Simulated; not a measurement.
Method: DFT PBE, scalar-relativistic, plane waves, PAW. Settings: cutoff 420 eV, Γ-centred meshes spaced at most about 0.3 Å⁻¹, and about 0.25 Å⁻¹ or finer for metals (2π included), Gaussian smearing. No spin polarisation.

Each guess is relaxed in cell and atoms at zero pressure, on a coarse mesh first where it starts far from rest and then on a converged one. The steps can't lower the symmetry of the start, but it can rise. Energies are static (0 K, no zero-point motion).

Two unrelaxed guesses for MgSi₃N:

A.

Space group Cmmm (No. 65). a = 5.333 Å, b = 6.279 Å, c = 4.597 Å, α = 90.00°, β = 90.00°, γ = 90.00°
| atom | site | symmetry | x | y | z |
| --- | --- | --- | --- | --- | --- |
| Mg | 2d | mmm | 0.0000 | 0.0000 | 0.5000 |
| Si | 4i | m2m | 0.5000 | 0.7510 | 0.0000 |
| Si | 2a | mmm | 0.0000 | 0.0000 | 0.0000 |
| N | 2b | mmm | 0.5000 | 0.0000 | 0.0000 |

B.

Space group Pm-3m (No. 221). a = 4.245 Å, b = 4.245 Å, c = 4.245 Å, α = 90.00°, β = 90.00°, γ = 90.00°
| atom | site | symmetry | x | y | z |
| --- | --- | --- | --- | --- | --- |
| Mg | 1a | m-3m | 0.0000 | 0.0000 | 0.0000 |
| Si | 3c | 4/mm.m | 0.0000 | 0.5000 | 0.5000 |
| N | 1b | m-3m | 0.5000 | 0.5000 | 0.5000 |

Question: Which guess leads to the lower structure, and by how much?

Answer: A ends lower, by 119 meV/atom. A: Cmmm at 15.4 Å³/atom → Cmmm at 19.8 Å³/atom; B: Pm-3m at 15.3 Å³/atom → Pm-3m (antiperovskite type) at 14.4 Å³/atom. Counting Mg or Si atoms around N (for each partner element, those within 1.25 times its shortest distance or 1.15 times the sum of covalent radii, where it is the nearest in units of that sum or under 1.3), the end of A has N 2 and the end of B has N 6. The end of A holds Si–Si nets (shortest 2.39 Å); in the end of B the shortest Si–Si distance is 2.94 Å. End of A. Conventional cell: a = 4.649 Å, b = 8.253 Å, c = 5.169 Å. Around Mg lie 2 Si at 2.58 Å; Si on a site of symmetry m2m is surrounded by 1 N at 1.73 Å, 3 Si at 2.39–2.42 Å and 2 Si at 2.90 Å; N has 2 Si at 1.73 Å and 2 Si at 2.32 Å; 1 more site not described. End of B. Conventional cell: a = 4.159 Å. Around Mg lie 12 Si at 2.94 Å; around Si lie 2 N at 2.08 Å, 4 Mg at 2.94 Å and 8 Si at 2.94 Å; around N lie 6 Si at 2.08 Å.

Ends held by symmetry can be saddle points. Neither end is the lowest form computed: that has space group Pm (No. 6) and lies 0.53 eV/atom below the better end. Even the lowest of the cells shown lies +0.48 eV/atom against the elements. Some structure types and database cells were kept out of the candidates from the start, so a known form may be missing.
